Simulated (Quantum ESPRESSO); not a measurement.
# SiC (Moissanite 3C): from the cell to the phonon bands, part 2 of 4

Wanted: phonon bands, density of states and zone-centre response of SiC (Moissanite 3C).

Quantum ESPRESSO 7.5; DFT LDA, scalar-relativistic, plane waves, PseudoDojo norm-conserving pseudopotentials.

So far. Step 2 (A first look): A gap of 1.3 eV opens on this mesh, so the crystal is taken as an insulator; the start stands at -4.9 GPa. Step 4 (Self-consistent run for the response): The cell stands at 0.0060 GPa, close enough for phonons.

## Step 5: Linear response on the mesh

Linear response treats each wavevector in the unit cell, with no supercell; the 4×4×4 mesh fixes the range of the force constants to be had.

File ph.in:

```
phonons
&INPUTPH
  prefix = 'x'
  outdir = './tmp'
  fildyn = 'x.dyn'
  tr2_ph = 1.0d-18
  epsil  = .true.
  ldisp  = .true.
  nq1    = 4
  nq2    = 4
  nq3    = 4
/
```

On the command line:

```bash
> OMP_NUM_THREADS=1 mpirun -n 4 ph.x -nk 4 -in ph.in > ph.out
```

Numbers of over 12 decimals in the logs are rounded to 6 here.

What it wrote:

```text
[banners, grids, parts of the stress and lines that vanish by symmetry left out]
[banner, memory and clock lines left out]
Program PHONON v.7.5

[...]
Exchange-correlation= PW
                           (   1   4   0   0   0   0   0)
[...]
(   8 q-points):
[...]
kinetic-energy cut-off    =      90.0000  Ry
     charge density cut-off    =     360.0000  Ry
     convergence threshold     =      1.0E-18
[...]
Exchange-correlation= PW
                           (   1   4   0   0   0   0   0)
[...]
q = (   0.0000000   0.0000000   0.0000000 )
     25 Sym.Ops. (with q -> -q+G )
     G cutoff =  609.2840  (  15665 G-vectors)     FFT grid: ( 36, 36, 36)
     number of k points=    72
[...]
Mode symmetry, T_d (-43m)  point group:
[...]
Dielectric constant
[...]
End of electric fields calculation
          Dielectric constant in cartesian axis
          (       6.878850932       0.000000000      -0.000000000 )
          (       0.000000000       6.878850932      -0.000000000 )
          (      -0.000000000      -0.000000000       6.878850932 )
          Effective charges (d Force / dE) in cartesian axis without acoustic sum rule applied (asr)
           atom    1  Si    Mean Z*:        2.72195
      Ex  (        2.72195       -0.00000        0.00000 )
      Ey  (       -0.00000        2.72195        0.00000 )
      Ez  (        0.00000        0.00000        2.72195 )
           atom    2  C     Mean Z*:       -2.72347
      Ex  (       -2.72347       -0.00000        0.00000 )
      Ey  (        0.00000       -2.72347        0.00000 )
      Ez  (       -0.00000       -0.00000       -2.72347 )
          Effective charges Sum: Mean:       -0.00151
[...]
Effective charges (d Force / dE) in cartesian axis with asr applied:
           atom    1  Si    Mean Z*:        2.72271
[...]
atom    2  C     Mean Z*:       -2.72271
[...]
Representation #   1 modes #   1   2   3
[...]
End of self-consistent calculation
     Convergence has been achieved
     Representation #   2 modes #   4   5   6
[...]
End of self-consistent calculation
     Convergence has been achieved
[...]
Dielectric constant in cartesian axis
          (       6.878850932       0.000000000      -0.000000000 )
          (       0.000000000       6.878850932      -0.000000000 )
          (      -0.000000000      -0.000000000       6.878850932 )
          Effective charges (d Force / dE) in cartesian axis without acoustic sum rule applied (asr)
           atom    1  Si    Mean Z*:        2.72195
      Ex  (        2.72195       -0.00000        0.00000 )
      Ey  (       -0.00000        2.72195        0.00000 )
      Ez  (        0.00000        0.00000        2.72195 )
           atom    2  C     Mean Z*:       -2.72347
      Ex  (       -2.72347       -0.00000        0.00000 )
      Ey  (        0.00000       -2.72347        0.00000 )
      Ez  (       -0.00000       -0.00000       -2.72347 )
          Effective charges Sum: Mean:       -0.00151
[...]
Effective charges (d Force / dE) in cartesian axis with asr applied:
           atom    1  Si    Mean Z*:        2.72271
[...]
atom    2  C     Mean Z*:       -2.72271
[...]
Effective charges (d P / du) in cartesian axis
[...]
q = (    0.000000000   0.000000000   0.000000000 )
[...]
freq (    1) =      -0.029023 [THz] =      -0.968101 [cm-1]
     freq (    2) =      -0.029023 [THz] =      -0.968101 [cm-1]
     freq (    3) =      -0.029023 [THz] =      -0.968101 [cm-1]
     freq (    4) =      23.926419 [THz] =     798.099414 [cm-1]
     freq (    5) =      23.926419 [THz] =     798.099414 [cm-1]
     freq (    6) =      23.926419 [THz] =     798.099414 [cm-1]
[...]
Mode symmetry, T_d (-43m)  point group:
     freq (   1-   3) =         -1.0  [cm-1]   --> T_2  G_15 P_4   I+R
     freq (   4-   6) =        798.1  [cm-1]   --> T_2  G_15 P_4   I+R
[...]
Mode symmetry, C_3v (3m)   point group:
[...]
Representation #   1 mode #   1
[...]
End of self-consistent calculation
     Convergence has been achieved
     Representation #   2 mode #   2
[...]
End of self-consistent calculation
     Convergence has been achieved
     Representation #   3 modes #   3   4
[...]
Convergence has been achieved
     Representation #   4 modes #   5   6
[...]
Convergence has been achieved
[...]
q = (   -0.250000000   0.250000000  -0.250000000 )
[...]
freq (    1) =       5.902447 [THz] =     196.884445 [cm-1]
     freq (    2) =       5.902447 [THz] =     196.884445 [cm-1]
     freq (    3) =      12.187901 [THz] =     406.544622 [cm-1]
     freq (    4) =      23.521137 [THz] =     784.580678 [cm-1]
     freq (    5) =      23.521137 [THz] =     784.580678 [cm-1]
     freq (    6) =      27.772173 [THz] =     926.379975 [cm-1]
[...]
Mode symmetry, C_3v (3m)   point group:
     freq (   1-   2) =        196.9  [cm-1]   --> E    L_3
     freq (   3-   3) =        406.5  [cm-1]   --> A_1  L_1
     freq (   4-   5) =        784.6  [cm-1]   --> E    L_3
     freq (   6-   6) =        926.4  [cm-1]   --> A_1  L_1
[...]
Mode symmetry, C_3v (3m)   point group:
[...]
Representation #   1 mode #   1
[...]
Convergence has been achieved
     Representation #   2 mode #   2
[...]
Convergence has been achieved
     Representation #   3 modes #   3   4
[...]
Convergence has been achieved
     Representation #   4 modes #   5   6
[...]
Convergence has been achieved
[...]
q = (    0.500000000  -0.500000000   0.500000000 )
[...]
freq (    1) =       7.811039 [THz] =     260.548215 [cm-1]
     freq (    2) =       7.811039 [THz] =     260.548215 [cm-1]
[...]
Mode symmetry, C_3v (3m)   point group:
     freq (   1-   2) =        260.5  [cm-1]   --> E    L_3
     freq (   3-   3) =        615.6  [cm-1]   --> A_1  L_1
     freq (   4-   5) =        772.9  [cm-1]   --> E    L_3
     freq (   6-   6) =        841.8  [cm-1]   --> A_1  L_1
[...]
Mode symmetry, C_2v (mm2)  point group:
[...]
Convergence has been achieved
[...]
Convergence has been achieved
[...]
Convergence has been achieved
[...]
Convergence has been achieved
[...]
q = (    0.000000000   0.500000000   0.000000000 )
[...]
Mode symmetry, C_2v (mm2)  point group:
     freq (   1-   1) =        276.5  [cm-1]   --> B_1  D_3  S_3
     freq (   2-   2) =        276.5  [cm-1]   --> B_2  D_4  S_4
     freq (   3-   3) =        402.0  [cm-1]   --> A_1  D_1  S_1
     freq (   4-   4) =        783.4  [cm-1]   --> B_1  D_3  S_3
     freq (   5-   5) =        783.4  [cm-1]   --> B_2  D_4  S_4
     freq (   6-   6) =        929.5  [cm-1]   --> A_1  D_1  S_1
[...]
Mode symmetry, C_s (m)     point group:
[...]
q = (    0.750000000  -0.250000000   0.750000000 )
[...]
Mode symmetry, C_s (m)     point group:
     freq (   1-   1) =        328.7  [cm-1]   --> A''
     freq (   2-   2) =        405.7  [cm-1]   --> A'
     freq (   3-   3) =        544.3  [cm-1]   --> A'
     freq (   4-   4) =        769.5  [cm-1]   --> A''
     freq (   5-   5) =        777.4  [cm-1]   --> A'
     freq (   6-   6) =        864.2  [cm-1]   --> A'
[...]
Mode symmetry, C_s (m)     point group:
[...]
q = (    0.500000000   0.000000000   0.500000000 )
[...]
Mode symmetry, C_s (m)     point group:
     freq (   1-   1) =        288.8  [cm-1]   --> A''
     freq (   2-   2) =        399.5  [cm-1]   --> A'
     freq (   3-   3) =        489.2  [cm-1]   --> A'
     freq (   4-   4) =        765.8  [cm-1]   --> A''
     freq (   5-   5) =        788.7  [cm-1]   --> A'
     freq (   6-   6) =        882.0  [cm-1]   --> A'
[...]
Mode symmetry, D_2d (-42m) point group:
[...]
Representation #   3 modes #   3   4
[...]
Convergence has been achieved
     Representation #   4 modes #   5   6
[...]
Convergence has been achieved
[...]
q = (    0.000000000  -1.000000000   0.000000000 )
[...]
freq (    5) =      23.049196 [THz] =     768.838425 [cm-1]
     freq (    6) =      24.901877 [THz] =     830.637222 [cm-1]
[...]
Mode symmetry, D_2d (-42m) point group:
     freq (   1-   2) =        366.4  [cm-1]   --> E    X_5  W_3
     freq (   3-   3) =        634.7  [cm-1]   --> B_2  X_3  W_2
     freq (   4-   5) =        768.8  [cm-1]   --> E    X_5  W_3
     freq (   6-   6) =        830.6  [cm-1]   --> A_1  X_1  W_1
[...]
Mode symmetry, S_4 (-4)    point group:
[...]
Convergence has been achieved
[...]
Convergence has been achieved
[...]
Convergence has been achieved
[...]
Convergence has been achieved
     Representation #   5 mode #   5
[...]
End of self-consistent calculation
     Convergence has been achieved
     Representation #   6 mode #   6
[...]
End of self-consistent calculation
     Convergence has been achieved
[...]
q = (   -0.500000000  -1.000000000   0.000000000 )
[...]
freq (    1) =      12.076431 [THz] =     402.826385 [cm-1]
     freq (    2) =      13.913868 [THz] =     464.116668 [cm-1]
     freq (    3) =      16.123881 [THz] =     537.834778 [cm-1]
     freq (    4) =      22.311133 [THz] =     744.219298 [cm-1]
     freq (    5) =      23.393584 [THz] =     780.325971 [cm-1]
     freq (    6) =      25.815766 [THz] =     861.121260 [cm-1]
[...]
Mode symmetry, S_4 (-4)    point group:
     freq (   1-   1) =        402.8  [cm-1]   --> B    W_3
     freq (   2-   2) =        464.1  [cm-1]   --> E*   W_2
     freq (   3-   3) =        537.8  [cm-1]   --> E    W_4
     freq (   4-   4) =        744.2  [cm-1]   --> A    W_1
     freq (   5-   5) =        780.3  [cm-1]   --> E*   W_2
     freq (   6-   6) =        861.1  [cm-1]   --> B    W_3
```

It took 46 min on 4 MPI ranks of Arm Neoverse V1, shared host.

Read from the output:

| Item | Value |
| --- | --- |
| miss of the charge sum rule | 0.001520 e |
| largest acoustic frequency at the zone centre before the sum rule | -0.97 cm⁻¹ |
| highest optical zone-centre mode (no LO-TO term) | 798.1 cm⁻¹ |
| lowest optical zone-centre mode | 798.1 cm⁻¹ |
| mean high-frequency dielectric constant | 6.879 |
| largest Born charge in size (third of the trace) | 2.724 e |
| lowest mode on the q mesh (acoustic ones at the zone centre apart) | 196.9 cm⁻¹ |

Frequencies (cm⁻¹) at each irreducible wavevector; negative means imaginary. Frequencies by wavevector:

```tsv
q (fractions)	star	mode 1	mode 2	mode 3	mode 4	mode 5	mode 6
0 0 0	1	-0.97	-0.97	-0.97	798.1	798.1	798.1
0 0 0.25	8	196.9	196.9	406.5	784.6	784.6	926.4
0 0 -0.5	4	260.6	260.6	615.6	772.9	772.9	841.8
0 0.25 0.25	6	276.5	276.5	402	783.4	783.4	929.5
0 0.25 -0.5	24	328.7	405.7	544.3	769.5	777.4	864.2
0 0.25 -0.25	12	288.8	399.5	489.2	765.8	788.7	882
0 -0.5 -0.5	3	366.4	366.4	634.6	768.8	768.8	830.6
0.25 -0.5 -0.25	6	402.8	464.1	537.8	744.2	780.3	861.1
```

Born charge (rows field, columns displacement), before the sum rule (e), principal values of the symmetric part by kind of site:

```tsv
atom	atoms with these values	low	middle	high	mean
Si1	1	2.72	2.72	2.72	2.72
C2	1	-2.72	-2.72	-2.72	-2.72
```

In full for C2:

```
-2.72  0.00  0.00
 0.00 -2.72  0.00
 0.00  0.00 -2.72
```

High-frequency dielectric tensor:

```
6.88 0.00 0.00
0.00 6.88 0.00
0.00 0.00 6.88
```

The acoustic modes at Γ come out as far as 1.0 cm⁻¹ from zero, where they should vanish, a small numerical error; the Born charges miss their sum rule by 0.0015 e, which is good.

## Step 6: Force constants in real space

The dynamical matrices of the mesh are Fourier-transformed to force constants in real space, after the long-range dipole part is taken out.

File q2r.in:

```
&INPUT
  fildyn = 'x.dyn'
  zasr   = 'crystal'
  flfrc  = 'x.fc'
/
```

On the command line:

```bash
> q2r.x < q2r.in > q2r.out
```

What it wrote:

```text
[banners, grids, parts of the stress and lines that vanish by symmetry left out]
[banner, memory and clock lines left out]
Program Q2R v.7.5

  reading grid info from file x.dyn0

  reading force constants from file x.dyn1
 macroscopic fields = T
   6.87885   0.00000  -0.00000
   0.00000   6.87885  -0.00000
[...]
na=            1
[...]
na=            2
[...]
0.00000  -2.72347   0.00000
  -0.00000  -0.00000  -2.72347
  Norm of the difference between old and new effective charges:    0.00185427
  alpha Ewald:    1.692456
  nqs=            1
 q=   0.00000000  0.00000000  0.00000000
  reading force constants from file x.dyn2
  alpha Ewald:    1.692456
  nqs=            8
 q=  -0.25000000  0.25000000 -0.25000000
[...]
reading force constants from file x.dyn7
  alpha Ewald:    1.692456
  nqs=            3
[...]
reading force constants from file x.dyn8
  alpha Ewald:    1.692456
  nqs=            6
[...]
q=   0.00000000 -0.50000000 -1.00000000
 q=   0.00000000  0.50000000 -1.00000000

      q-space grid ok, #points =   64

      fft-check success (sum of imaginary terms < 10^-12)
```

The job ended after 0.47 s (1 thread).

## Step 7: Dispersion

From the force constants any wavevector is cheap; points of the mesh come back as solved, but for the sum rule and, in polar crystals, the LO-TO term at Γ; the rest is interpolation.

File matdyn.in:

```
&INPUT
  asr              = 'crystal'
  flfrc            = 'x.fc'
  flfrq            = 'x.freq'
  flvec            = 'x.modes'
  q_in_band_form   = .true.
  q_in_cryst_coord = .true.
/
8
  0.0000000   0.0000000   0.0000000  12  ! GAMMA
 -0.0000000   0.5000000   0.5000000  12  ! X
 -0.0000000   0.6250000   0.3750000   1  ! U
 -0.3750000   0.3750000   0.0000000  12  ! K
  0.0000000   0.0000000   0.0000000  12  ! GAMMA
 -0.0000000   0.5000000   0.0000000  12  ! L
 -0.2500000   0.5000000   0.2500000  12  ! W
 -0.0000000   0.5000000   0.5000000   1  ! X
```

On the command line:

```bash
> matdyn.x -in matdyn.in > matdyn.out
```

What it wrote:

```text
[banner, memory and clock lines left out]
Program MATDYN v.7.5

 mass for atomic type   1 not given; uses mass from file x.fc
 mass for atomic type   2 not given; uses mass from file x.fc
 Norm of the difference between old and new effective charges:    1.431e-17

 Norm of the difference between old and new force-constants:   4.97582e-07
```

Elapsed: 0.48 s, on 1 thread.

Numbers from this step:

```yaml
lowest_frequency_on_the_path: 0 cm⁻¹
```

Matdyn.x, sum rule crystal. The phonon branches at the labelled points (cm⁻¹):

```tsv
point	branch 1	branch 2	branch 3	branch 4	branch 5	branch 6
Γ	0	0	0	798	798	974
halfway	276	276	402	783	783	930
X	366	366	635	769	769	831
halfway	364	396	615	764	767	842
U	353	447	569	760	764	862
jump to K	353	447	569	760	764	862
halfway	230	323	420	776	796	906
Γ	0	0	0	798	798	974
halfway	197	197	406	785	785	926
L	260	260	616	773	773	842
halfway	328	391	562	767	772	862
W	403	464	538	744	780	861
halfway	384	405	598	754	774	848
X	366	366	635	769	769	831
```

The phonon branches as a text plot (rows in cm⁻¹):

```
    954 |******                   **********
    913 |      ***              **          ***
    872 |         **     *******               **    ********
    832 |           *****                        ****        ****
    791 |**********          **********************************
    751 |          *************                     ************
    710 |
    670 |
    629 |           ****                         **            **
    588 |          *    **                      *  ***       **
    548 |         *       **                   *      *******
    507 |        *          ***               *
    467 |       *         ***  *             *          ****
    426 |               **   *  *           *          *    **
    386 |      *     ***      *  *                    * *********
    345 |     *  ****  ******  *           *         ***
    304 |       *            ** * *       *         **
    264 |    * *               * * *           ******
    223 |   * *                 * *      *   **
    183 |    *                   * **      **
    142 |  **                     *     * *
    101 |  *                       ****  *
     61 | *                         *** *
     20 |*                           ***
         Γ           X  U|K            Γ         L        W     X
```

All branches are real along the path.

## Step 8: Density of states

Sums over the zone need many more wavevectors than were solved, so the interpolation is sampled on a dense mesh.

File matdyn.in:

```
&INPUT
  asr    = 'crystal'
  flfrc  = 'x.fc'
  dos    = .true.
  fldos  = 'x.dos'
  nk1    = 18
  nk2    = 18
  nk3    = 18
  deltaE = 1.0
/
```

On the command line:

```bash
> matdyn.x -in matdyn.in > matdyn.out
```

What it wrote:

```text
[banner, memory and clock lines left out]
Program MATDYN v.7.5

 mass for atomic type   1 not given; uses mass from file x.fc
 mass for atomic type   2 not given; uses mass from file x.fc
 Norm of the difference between old and new effective charges:    1.431e-17

 Norm of the difference between old and new force-constants:   4.97582e-07
```

Elapsed: 13 s, on 1 thread.

This step gave:

```
share of modes beyond 3i cm⁻¹ on the dense interpolated mesh : 0
zero-point energy per atom                                   : 111.4 meV
heat capacity at 300 K                                       : 13.41 J/(mol atoms K)
vibrational entropy at 300 K                                 : 8.401 J/(mol atoms K)
```

The phonon density of states has structure finer than the step of the table below, so its rows give means over 25 cm⁻¹, whole bins alone (the curve runs from 0 to 972 cm⁻¹). Peaks (cm⁻¹: height): total 366.0: 0.0146, 774.0: 0.105, 864.0: 0.0384; C 774.0: 0.0868, 864.0: 0.0351; Si 366.0: 0.0122, 540.0: 0.0122, 774.0: 0.0187, 864.0: 0.00335.

Tetrahedra. Table of phonon density of states by wavenumber; means over each step; values in 1/cm⁻¹/cell:

```tsv
wavenumber (cm⁻¹)	total	C	Si
25	1.1e-5	1.8e-6	8.4e-6
50	6.7e-5	2.0e-5	4.8e-5
75	2.0e-4	5.8e-5	1.4e-4
100	4.2e-4	1.2e-4	2.9e-4
125	6.6e-4	1.9e-4	4.7e-4
150	0.00104	2.9e-4	7.5e-4
175	0.00151	4.2e-4	0.00109
200	0.00219	5.9e-4	0.00160
225	0.00322	8.4e-4	0.00238
250	0.00522	0.00131	0.00391
275	0.00831	0.00199	0.00632
300	0.00937	0.00210	0.00728
325	0.0106	0.00216	0.00840
350	0.0126	0.00230	0.0103
375	0.0117	0.00190	0.00979
400	0.00773	0.00119	0.00654
425	0.00716	0.00103	0.00613
450	0.00617	8.6e-4	0.00531
475	0.00250	4.9e-4	0.00201
500	0.00354	5.9e-4	0.00295
525	0.00667	7.1e-4	0.00596
550	0.0111	6.7e-4	0.0104
575	0.00522	2.7e-4	0.00496
600	0.00236	8.3e-5	0.00228
625	4.3e-4	1.0e-5	4.2e-4
650	0	0	0
675	0	0	0
700	0	0	0
725	0	0	0
750	0.00724	0.00659	6.5e-4
775	0.0613	0.0499	0.0114
800	0.0114	0.00860	0.00280
825	1.4e-4	1.3e-4	5.4e-6
850	0.00988	0.00916	7.2e-4
875	0.0185	0.0165	0.00203
900	0.00556	0.00447	0.00109
925	0.00346	0.00262	8.5e-4
950	0.00205	0.00148	5.7e-4
```

Harmonic thermodynamic functions per atom, summed over the density of states scaled to three modes an atom; melting is ignored. Thermodynamic functions:

```tsv
T (K)	F_vib (meV/atom)	S (J/mol-atom/K)	C_V (J/mol-atom/K)
0	111.4	0	0
50	111.3	0.066	0.242
100	111.2	0.723	2.183
200	108.9	4.046	8.168
300	102.5	8.401	13.41
400	91.46	12.79	16.98
500	76.07	16.84	19.26
600	56.69	20.49	20.74
700	33.73	23.77	21.73
800	7.54	26.72	22.42
900	-21.55	29.39	22.91
1000	-53.29	31.82	23.27
```

At 300 K the heat capacity has reached 54 % of the Dulong-Petit value.

## Step 9: Zone-centre analysis

A rigid shift of the crystal must cost nothing, but grids and finite bases break this; the acoustic sum rule is imposed before the matrix is diagonalised again. With Born charges the intensities follow, and the static dielectric tensor.

File dynmat.in:

```
&INPUT
  fildyn = 'x.dyn1'
  asr    = 'simple'
  fileig = 'dynmat.eig'
  lperm  = .true.
/
```

On the command line:

```bash
> dynmat.x -in dynmat.in > dynmat.out
```

What it wrote:

```text
[banner, memory and clock lines left out]
Program DYNMAT v.7.5

     Reading Dynamical Matrix from file x.dyn1
     ...Force constants read
     ...epsilon and Z* read
     A direction for q was not specified:TO-LO splitting will be absent

     Polarizability (A^3 units)
     multiply by 0.337882 for Clausius-Mossotti correction
         9.465455    0.000000   -0.000000
         0.000000    9.465455   -0.000000
        -0.000000   -0.000000    9.465455

     IR activities are in (D/A)^2/amu units

# mode   [cm-1]    [THz]      IR
    1      0.00    0.0000    0.0000
    2      0.00    0.0000    0.0000
    3      0.00    0.0000    0.0000
    4    798.10   23.9265   20.3291
    5    798.10   23.9265   20.3291
    6    798.10   23.9265   20.3291

Electronic dielectric permittivity tensor (relative, adimensional)
         6.878851    0.000000   -0.000000
         0.000000    6.878851   -0.000000
        -0.000000   -0.000000    6.878851

 ... with zone-center polar mode contributions
        10.243174    0.000000    0.000000
         0.000000   10.243174    0.000000
         0.000000    0.000000   10.243174
```

Wall time 0.46 s (1 thread).

This step gave:

```yaml
mean_static_dielectric_constant: 10.24
```

Unit eigenvectors of the mass-weighted matrix after the sum rule; no LO-TO term. Modes at Γ, with each element's share of the kinetic energy:

```tsv
mode	frequency (cm⁻¹)	symmetry	Si %	C %
1	0.0	acoustic	70	30
2	0.0	acoustic	70	30
3	0.0	acoustic	70	30
4	798.1	T2	30	70
5	798.1	T2	30	70
6	798.1	T2	30	70
```

Displacements in mode 5 (798.1 cm⁻¹), the largest set to 1:
```
Si1  0.00  0.00 -0.43
C2   0.00  0.00  1.00
```

Degenerate modes summed, no LO-TO term. Infrared lines, with heights relative to the strongest:

```tsv
position (cm⁻¹)	lines merged	label	IR intensity, relative
798	3	T2	100
```

Static dielectric tensor (ions relaxed, fixed cell):

```
10.24  0.00  0.00
 0.00 10.24  0.00
 0.00  0.00 10.24
```

The rule moves no optical mode by more than 0.1 cm⁻¹.

(Continued in part 3 of 4.)

[Host names and launcher messages were left out of these logs when they were recorded.]

[Logs are printed without paths, hosts, clocks, repeated set-up lines and the standing remarks that a program may print on its own settings, such as how far it seeks lower states.]

[Hosts, paths, dates, database ids (printed as entryN), source tags and the programs' standing remarks are cut or masked in the printed files.]
